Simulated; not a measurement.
**SiCN: from a trial structure to a relaxed crystal**

Method: DFT PBE, scalar-relativistic, plane waves, PAW.

SiCN was placed on the sites of a reported SrLiAs cell (Pnma, No. 62), with Si in place of Sr, C in place of Li, N in place of As, at a guessed volume.

Input of the last, converged step (default PAW datasets):

```yaml
crystal:
  lattice:
    - [1.195718431, -3.6441939021, 0.0]
    - [1.195718431, 3.6441939021, 0.0]
    - [0.0, 0.0, 5.9412006446]
  atoms:
    - { symbol: Si, position: [0.0, 0.0, 0.0] }
    - { symbol: Si, position: [0.0, 0.0, 0.5] }
    - { symbol: C, position: [0.8076970819, 0.1923029181, 0.75] }
    - { symbol: C, position: [0.1923029181, 0.8076970819, 0.25] }
    - { symbol: "N", position: [0.1965297782, 0.8034702218, 0.75] }
    - { symbol: "N", position: [0.8034702218, 0.1965297782, 0.25] }
basis:
  ecutwfc: 420
kpoints:
  mp_grid: { grid: [16, 16, 6] }
hamiltonian:
  xc: pbe
scf:
  occupations: { method: gaussian, width: 0.1 }
output:
  forces: true
  stress: true
  eigenvalues: true
relax:
  adjacent_minimum: "off"
  f_tol: 0.01
  max_steps: 80
  cell: { stress_tol: 0.05 }
```

Launched as:

```bash
dft run input.yaml --threads 1 --pin off --max-ram 2560MiB --backend cpu --events-out ev --progress --plain --runs-dir out
```

It took 100 s on 1 thread of Arm Neoverse V2, with other jobs on the host, peak memory 0.52 GiB.

The program printed at the end:

```
SCF converged after 5 iterations
Free energy (F): -2539.916481 eV
Harris-Foulkes:  -2539.916481 eV  (|F-HF|=4.55e-12)
Internal energy: -2539.911586 eV  (E = F + TS)
E sigma→0 (E₀):  -2539.914034 eV
Entropy (-TS):   -0.004895 eV (-0.816 meV/atom)
Fermi energy:    11.865196 eV
--- Per-component energies (eV) ---
  E_band       = 77.827395
  E_kinetic    = 531.242964
  E_local      = -630.221119  (includes V_loc(G=0)·N_el)
  E_nonlocal   = 194.485570
  E_hartree    = 203.568866
  E_xc         = -329.181054
  E_vxc        = -369.112061  (∫ρ·V_xc dr)
  E_paw        = -1477.885208  (= ΣΔE_a)
  E_vpaw       = -55.705982  (= ΣTr[D̂ρ^β])
  E_aug_tail   = 0.000228  (compensation charges beyond the density's cutoff)
  E_ewald      = -1031.921834
  E_smearing   = -0.004895  (= −TS)
  E_closure    = 0.000000  (closes the sum)
  Σ components = -2539.916481   (vs F -2539.916481, Δ=0.00e0)
--- Forces (eV/Å), atoms counted from 1 ---
  atom   1  Si     0.00000000     0.00000000     0.00000000
  atom   2  Si     0.00000000     0.00000000     0.00000000
  atom   3  C      0.00000000     0.00169754     0.00000000
  atom   4  C      0.00000000    -0.00169754     0.00000000
  atom   5  N      0.00000000    -0.00200781     0.00000000
  atom   6  N      0.00000000     0.00200781     0.00000000
  max |Σ_I F_I| component: 9.86e-32 eV/Å
--- Stress (GPa, compression-positive) ---
       -0.022653       0.000000       0.000000
        0.000000      -0.007995       0.000000
        0.000000       0.000000       0.001143
  P = ⅓ Tr σ = -0.0098 GPa (-0.098 kbar)
--- Relaxed structure (5 steps of the walk, 5 accepted, 2 SCFs on fresh bases) ---
  F+E_penalty+E_count = -2539.91648125 eV   max|allowed force component| = 2.008e-3 eV/Å   (the final SCF, on the basis selected at the relaxed cell)
  cell:  # Å, volume = 51.8100 Å³
    - [1.196059, -3.653647, 0.0]
    - [1.196059, 3.653647, 0.0]
    - [0.0, 0.0, 5.927944]
  atoms:
    - { symbol: Si, position: [0.000000, 0.000000, 0.000000] }
    - { symbol: Si, position: [0.000000, 0.000000, 0.500000] }
    - { symbol: C, position: [0.808585, 0.191415, 0.750000] }
    - { symbol: C, position: [0.191415, 0.808585, 0.250000] }
    - { symbol: N, position: [0.197618, 0.802382, 0.750000] }
    - { symbol: N, position: [0.802382, 0.197618, 0.250000] }
```

Total energies depend on the potentials used, so only differences within one code and one set of settings carry meaning.

The result has space group Cmcm (No. 63). Si has 2 C at 2.04 Å, 2 N at 2.07 Å and 2 Si at 2.39 Å; C has 2 N at 1.45 Å; N has 2 C at 1.45 Å.

Against the elements it lies at 0.27 eV/atom. Energies over the elements count from the elements' standard structures at the same level (N₂ as a molecule), with no empirical corrections.

The k mesh leaves about 4 meV/atom of noise in metals.

A structure relaxed within its symmetry needn't be a true minimum.